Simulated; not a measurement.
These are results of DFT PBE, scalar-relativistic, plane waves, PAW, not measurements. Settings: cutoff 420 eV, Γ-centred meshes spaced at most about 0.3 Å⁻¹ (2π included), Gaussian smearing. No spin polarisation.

All energies are static (0 K, no zero-point motion).

Two relaxed structures of SiGe₃C₄:

1.

```
Si Ge C
1.0
     3.21211    0.00000    0.00000
    -1.60605    2.78177    0.00000
     0.00000    0.00000   10.54277
Si Ge C
1 3 4
Cartesian
  0.0000 0.0000 9.8759
  1.6061 0.9273 4.6204
  0.0000 1.8545 7.2894
  0.0000 1.8545 1.9425
  0.0000 0.0000 7.9764
  1.6061 0.9273 2.6199
  0.0000 1.8545 5.2995
  0.0000 1.8545 10.4754
```

2.

```
Si Ge C
1.0
     3.20897    0.00000    0.00000
    -1.60448    2.77905    0.00000
     0.00000    0.00000   10.56269
Si Ge C
1 3 4
Direct
  0.00000 0.00000 0.75342
  0.66667 0.33333 0.99865
  0.66667 0.33333 0.50608
  0.00000 0.00000 0.25217
  0.66667 0.33333 0.18793
  0.66667 0.33333 0.69691
  0.00000 0.00000 0.44155
  0.00000 0.00000 0.93330
```

Question: Which is lower in energy, and by how much?

Answer: They are level within the accuracy (2 meV/atom apart, with cell 1 the lower in these runs). Cell 1 has space group P3m1 (No. 156), 11.8 Å³/atom and a gap of 1.80 eV on its mesh; cell 2 has Si and Ge ordered on wurtzite sites, space group P3m1 (No. 156), 11.8 Å³/atom and a gap of 2.23 eV. Counting C atoms around Ge and Si (those within 1.25 times the shortest such distance or 1.15 times the sum of covalent radii), cell 1 and cell 2 both have Si 4, Ge 4. Even the lower one lies +0.30 eV/atom against the reference forms of the elements (uncorrected), so neither is stable at this level. Both come from invented guesses. The lowest form computed isn't among them: it has Si and Ge ordered on zinc blende sites, space group I-42m (No. 121), 11.8 Å³/atom and lies 15 meV/atom below the best shown.

Kohn–Sham gaps at this level usually fall short of measured ones. Cells relaxed within their symmetry can be saddle points. Some candidate types were left out of the draw beforehand, so a known form may be missing.
